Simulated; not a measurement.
# How the vibrations of Ga2PN change with volume

All numbers below come from DFT PBE, scalar-relativistic, plane waves, PAW. Settings: 420 eV plane-wave cutoff, Γ-centred 12×12×8 mesh, Fermi-Dirac smearing of 0.15 eV. No spin polarisation. Phonons by linear response, acoustic sum rule imposed.

Equilibrium structure at this level:
```yaml
crystal:
  lattice:
    - [3.55229, 0.00000, 0.00000]
    - [-1.77615, 3.07638, 0.00000]
    - [0.00000, 0.00000, 5.90508]
  atoms:
    - { symbol: Ga, position: [0.00000, 0.00000, 0.46649] }
    - { symbol: Ga, position: [0.66667, 0.33333, 0.03828] }
    - { symbol: P, position: [0.00000, 0.00000, 0.87029] }
    - { symbol: N, position: [0.66667, 0.33333, 0.37294] }
```

The cell was built by swapping an element in a database structure (itself possibly hypothetical) and relaxing; it need not be the stable form of this composition. In a metal, frequencies depend on the k mesh and the smearing, soft modes most. Spin polarisation was left out, and a magnetic state may lie lower. A semilocal functional can close a gap that the real compound has.

Cells at 0.98 and 1.02 times the equilibrium volume were relaxed in shape and atoms as far as symmetry leaves them free; γ = −d ln ν / d ln V, modes matched by rank.

Question: Give the optical frequencies at Γ (cm⁻¹) at the three volumes and the mode Grüneisen parameters.

Answer:
```json
{"0.98 V": "91", "V": "93", "1.02 V": "94", "γ": "-0.64", "degeneracy": "2"}
{"0.98 V": "250", "V": "244", "1.02 V": "239", "γ": "1.08", "degeneracy": "1"}
{"0.98 V": "364", "V": "349", "1.02 V": "334", "γ": "2.15", "degeneracy": "2"}
{"0.98 V": "379", "V": "371", "1.02 V": "364", "γ": "1.05", "degeneracy": "2"}
{"0.98 V": "393", "V": "382", "1.02 V": "372", "γ": "1.39", "degeneracy": "1"}
{"0.98 V": "556", "V": "545", "1.02 V": "534", "γ": "1.00", "degeneracy": "1"}
```

Question: What pressures hold the two strained cells, and what bulk modulus follows?

Answer: 2.11 GPa at 0.98 V and -1.89 GPa at 1.02 V, so B = −dP/d ln V ≈ 100 GPa.

Wall-clock times, where recorded: PBE cell relaxation (4 atoms), 54 s; PBE fixed-volume relaxation (2 runs, 4 atoms), 52 to 69 s each; PBE phonon run (3 runs), 3.3 min each. They ran on 2 threads of various AMD EPYC, Arm Neoverse and Intel Xeon processors. Launch command: `dft run input.yaml --threads 2 --pin off --max-ram 6144MiB --backend cpu --events-out ev --progress --plain --runs-dir out`. This isn't a like-for-like benchmark. The hosts were shared with other jobs. The program was a development build.
